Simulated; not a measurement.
A run on an ordered 8-atom cell of AlBSb2 on the zincblende lattice (R3m) left the output below. The geometry is the r2SCAN minimum.

The cell:
```xyz
8
Lattice="2.0156 1.1637 13.4418 -2.0156 1.1637 13.4418 0.0000 -2.3274 13.4418" Properties=species:S:1:pos:R:3 pbc="T T T"
B     2.0156    1.1637   13.2705
B     0.0000    0.0000   10.3074
Al    0.0000    0.0000   20.3666
Al    0.0000    0.0000   30.0835
Sb    0.0000    0.0000   12.5814
Sb    0.0000    0.0000   23.0423
Sb    0.0000    0.0000   32.7251
Sb    0.0000    0.0000    2.1225
```

The log, with set-up remarks and timings taken out:
```
scf.n_extra_bands = 6 over 36 filled bands (N_el = 72.0): the run solves 42 bands
Pseudopotential: B, paw, valence charge 3, recommended cutoff 420 eV
Pseudopotential: Al, paw, valence charge 3, recommended cutoff 420 eV
Pseudopotential: Sb, paw, valence charge 15, recommended cutoff 420 eV
Crystal: 8 atoms, lattice volume = 189.172 Å³
Basis set: ecut = 420 eV, 3717 PW (Γ), FFT grids on a1−a3, a2−a3, a3
Bands: 42, of which v1, the nominal top of the filled ones, is band 36 counted from 1 (35 counted from 0)
Symmetry: 6 space group operations
Space group: R3m (ITA 160)
k-points: 65 of 512 (time reversal used)
preconditioner: auto → Kerker (q_TF=auto, 2.323 Å⁻¹)  [metal: Δε(μ)=0.012 eV  σ=0.020 eV  ℏωp=15.3 eV]
SCF converged after 9 iterations
Free energy (F): -27322.538354 eV
Internal energy: -27322.537622 eV  (E = F + TS)
E sigma→0 (E₀):  -27322.537988 eV
Entropy (-TS):   -0.000732 eV (-0.092 meV/atom)
Fermi energy:    8.285537 eV
--- Forces (eV/Å), atoms counted from 1 ---
  atom   1  B       0.00000      0.00000    -0.03698
  atom   2  B       0.00000      0.00000    -0.08526
  atom   3  Al      0.00000      0.00000      0.09032
  atom   4  Al      0.00000      0.00000      0.09532
  atom   5  Sb      0.00000      0.00000      0.06820
  atom   6  Sb      0.00000      0.00000      0.09608
  atom   7  Sb      0.00000      0.00000    -0.08015
  atom   8  Sb      0.00000      0.00000    -0.14752
--- Stress (GPa, compression-positive) ---
        1.090729       0.000000       0.000000
        0.000000       1.090729       0.000000
        0.000000       0.000000       1.393766
  P = ⅓ Tr σ = 1.1917 GPa (11.917 kbar)
--- Band table (eV; the first three rows and the last of 65) ---
  k-point 0: bands = […, 6.9353, 7.6121, 7.7645, 7.7645, 8.2432, 8.3253, 8.3253, 8.3992, 10.0330, 10.5120, …]
  k-point 1: bands = […, 6.6462, 6.6612, 6.9332, 7.5204, 7.5584, 7.9972, 9.0678, 9.2436, 10.1953, 10.5415, …]
  k-point 2: bands = […, 5.3026, 5.7500, 6.1294, 6.9424, 6.9872, 7.4352, 9.0433, 9.4021, 9.9684, 10.3558, …]
  k-point 64: bands = […, 6.9197, 6.9197, 7.8448, 7.8448, 8.2214, 8.2347, 8.2347, 8.6368, 10.3238, 10.6203, …]
```

Q: Which of these blocks stood in the input: relax, gw, phonons, dielectric, magnetization (spin_orbit)?

A: None of them. A single point prints forces and stress when the output block asks for them.

Q: Which k mesh was typed?

A: 8×8×8, Γ-centred.

Q: How were the bands filled?

A: With smearing of width σ = 0.02 eV (Fermi-Dirac in this run).

Q: Which functional?

A: PBE. There is no exchange loop, so no exact exchange. The compression on the r2SCAN cell fits PBE, which tends to larger cells. The lines shown narrow the functional down without fixing it; this is the one that was run.

With PBE the bands overlap by 0.09 eV (counted from 1, band 36 peaks at Γ and band 37 bottoms out at T): no gap.

Command: `dft run input.yaml --threads 4 --pin off --max-ram 6451MiB --backend cpu --events-out ev --progress --plain --runs-dir out`.

Q: It took 20 s on 4 threads of Arm Neoverse V2, with other jobs on the host, load about 0.8 per core. What peak of host memory did it reach?

A: About 0.7 GiB.

Values at 0 K without nuclear motion; spin polarisation is off, and the phase may be a hypothetical one.

Spin-orbit coupling is left out, which matters wherever the heavy atoms make up the band edges.

Where bands overlap, v1 and c1 are numbered by the electron count and aren't everywhere filled or empty.
